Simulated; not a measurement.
The cell is an ordered 6-atom cell of Al2InAs3 on the zincblende lattice (I-4m2); cell and atoms were relaxed with r2SCAN. Space group I-4m2 (No. 119), tetragonal; conventional cell a = 4.109 Å, c = 17.482 Å, 24.60 Å³ an atom. Al has 4 As at 2.47–2.48 Å; As has 4 Al at 2.48 Å; As has 2 Al at 2.47 Å and 2 In at 2.61 Å; In has 4 As at 2.61 Å.

```cif
data_structure
_symmetry_space_group_name_H-M 'I-4m2'
_symmetry_Int_Tables_number 119
_cell_length_a 4.1092
_cell_length_b 4.1092
_cell_length_c 17.4817
_cell_angle_alpha 90.000
_cell_angle_beta 90.000
_cell_angle_gamma 90.000
_cell_volume 295.19
loop_
_atom_site_label
_atom_site_type_symbol
_atom_site_symmetry_multiplicity
_atom_site_Wyckoff_symbol
_atom_site_fract_x
_atom_site_fract_y
_atom_site_fract_z
_atom_site_occupancy
Al1 Al 4 e 0.50000 0.50000 0.32946 1
As1 As 2 d 0.50000 0.00000 0.25000 1
As2 As 4 f 0.00000 0.50000 0.09249 1
In1 In 2 b 0.50000 0.50000 0.00000 1
```

3 runs of a PAW code on this cell differ in the functional (and in the settings that go with it). Levels are in eV from each run's valence top; v1 is the last filled band, c1 the first empty one.

Run A, mean stress +0.1 GPa (compression positive):
```tsv
point	v2	v1	c1	c2
Γ	0.00	0.00	1.85	2.31
X	-2.44	-2.43	2.04	2.69
P	-2.58	-2.56	2.50	2.58
N	-1.01	-0.54	2.30	3.46
M	-0.61	-0.61	2.06	2.76
S	-1.28	-0.52	2.59	2.83
```

Run B, mean stress 0.0 GPa (compression positive):
```tsv
point	v2	v1	c1	c2
Γ	0.00	0.00	2.44	2.95
X	-2.49	-2.48	2.68	3.35
P	-2.64	-2.61	3.15	3.23
N	-1.03	-0.55	2.93	4.12
M	-0.64	-0.64	2.70	3.41
S	-1.30	-0.54	3.23	3.47
```

Run C, mean stress 0.0 GPa (compression positive):
```tsv
point	v2	v1	c1	c2
Γ	0.00	0.00	1.58	2.02
X	-2.31	-2.30	1.77	2.36
P	-2.45	-2.41	2.22	2.29
N	-0.96	-0.51	2.01	3.13
M	-0.59	-0.59	1.78	2.46
S	-1.21	-0.50	2.27	2.55
```

Problem. Match the runs to r2SCAN, HSE06, PBE0.

Solution. A is HSE06, B is PBE0, C is r2SCAN. In order of the gap: r2SCAN 1.58, HSE06 1.85, PBE0 2.44 eV.

No spin polarisation. The prototype was imposed, so other structures may be more stable.

Spin-orbit coupling is left out, which matters wherever the heavy atoms make up the band edges.

The program warns that its thresholds are loose for a hybrid's stress.

Wall times with 6 atoms in the input: PBE band structure, 15 s; r2SCAN single point, 22 s; PBE relaxation, 32 s; r2SCAN relaxation, 67 s; HSE06 single point, 7.4 min; PBE0 single point, 7.9 min. They ran on 4 threads of Arm Neoverse V2. Launch command: `dft run input.yaml --threads 4 --pin off --max-ram 6451MiB --backend cpu --events-out ev --progress --plain --runs-dir out`. Each time covers all that its run computed. The hosts were shared, so the times are rough. The program was a development build.
